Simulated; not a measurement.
Structure: AgAlS2, ordered on the wurtzite lattice (P3m1) with 4 atoms a cell, at its r2SCAN minimum. It is trigonal, P3m1 (No. 156); conventional cell a = 3.812 Å, c = 6.780 Å, 21.33 Å³ an atom. Around Ag lie 4 S at 2.50–2.52 Å; around Al lie 4 S at 2.12–2.40 Å; around S lie 3 Al at 2.40 Å and 1 Ag at 2.50 Å; around S lie 1 Al at 2.12 Å and 3 Ag at 2.52 Å.

```
Ag Al S
1.0
     3.81235    0.00000    0.00000
    -1.90617    3.30159    0.00000
     0.00000    0.00000    6.77987
Ag Al S
1 1 2
Direct
  0.33333 0.66667 0.01345
  0.66667 0.33333 0.52115
  0.33333 0.66667 0.38185
  0.66667 0.33333 0.83355
```

4 runs of the program on this cell differ in the functional (and in the settings that go with it). Levels are in eV from each run's valence top; v1 is the last filled band, c1 the first empty one.

Run A, mean stress -0.2 GPa (compression positive):

| point | v5 | v3 | v1 | c1 | c2 | c3 |
| --- | --- | --- | --- | --- | --- | --- |
| Γ | -3.62 | -1.78 | 0.00 | 1.14 | 3.23 | 4.54 |
| M | -3.64 | -2.98 | -0.69 | 1.77 | 3.76 | 5.41 |
| K | -3.90 | -2.98 | -1.71 | 2.93 | 4.87 | 5.82 |

Run B, mean stress -0.4 GPa (compression positive):

| point | v5 | v3 | v1 | c1 | c2 | c3 |
| --- | --- | --- | --- | --- | --- | --- |
| Γ | -3.86 | -1.87 | 0.00 | 2.00 | 4.20 | 5.53 |
| M | -4.08 | -3.24 | -0.74 | 2.65 | 4.70 | 6.41 |
| K | -4.18 | -3.22 | -1.85 | 3.82 | 5.92 | 6.80 |

Run C, mean stress +1.6 GPa (compression positive):

| point | v5 | v3 | v1 | c1 | c2 | c3 |
| --- | --- | --- | --- | --- | --- | --- |
| Γ | -3.31 | -1.68 | 0.00 | 0.15 | 2.19 | 3.53 |
| M | -3.26 | -2.73 | -0.64 | 0.89 | 2.79 | 4.32 |
| K | -3.56 | -2.75 | -1.57 | 2.07 | 3.67 | 4.83 |

Run D, mean stress +0.3 GPa (compression positive):

| point | v5 | v3 | v1 | c1 | c2 | c3 |
| --- | --- | --- | --- | --- | --- | --- |
| Γ | -3.78 | -1.84 | 0.00 | 1.71 | 3.93 | 5.27 |
| M | -3.99 | -3.20 | -0.73 | 2.43 | 4.48 | 6.13 |
| K | -4.11 | -3.18 | -1.82 | 3.63 | 5.58 | 6.57 |

**Question.** Match the runs to PBE, r2SCANh, PBE0, r2SCAN0.

**Answer.** A is r2SCANh, B is r2SCAN0, C is PBE, D is PBE0. In order of the gap: PBE 0.15, r2SCANh 1.14, PBE0 1.71, r2SCAN0 2.00 eV.

All values are calculated for a non-magnetic cell, which may be hypothetical.

The runs are scalar-relativistic, without spin-orbit coupling.

The program warns that its thresholds are loose for a hybrid's stress.

The meshes of the hybrids are coarse, so their gaps aren't converged to the digits shown.

Wall-clock times with 4 atoms in the input: PBE band structure, 22 s; PBE relaxation, 88 s; r2SCAN relaxation, 2.6 min; PBE0 single point, 4.4 min; r2SCANh single point, 5.1 min; r2SCAN0 single point, 5.8 min. They ran on 2 threads of Arm Neoverse N1. Launch command: `dft run input.yaml --threads 2 --pin off --max-ram 2211MiB --backend cpu --events-out ev --progress --plain --runs-dir out`. The times give a sense of scale, and aren't a controlled comparison. The hosts were shared, and the program was a development build.
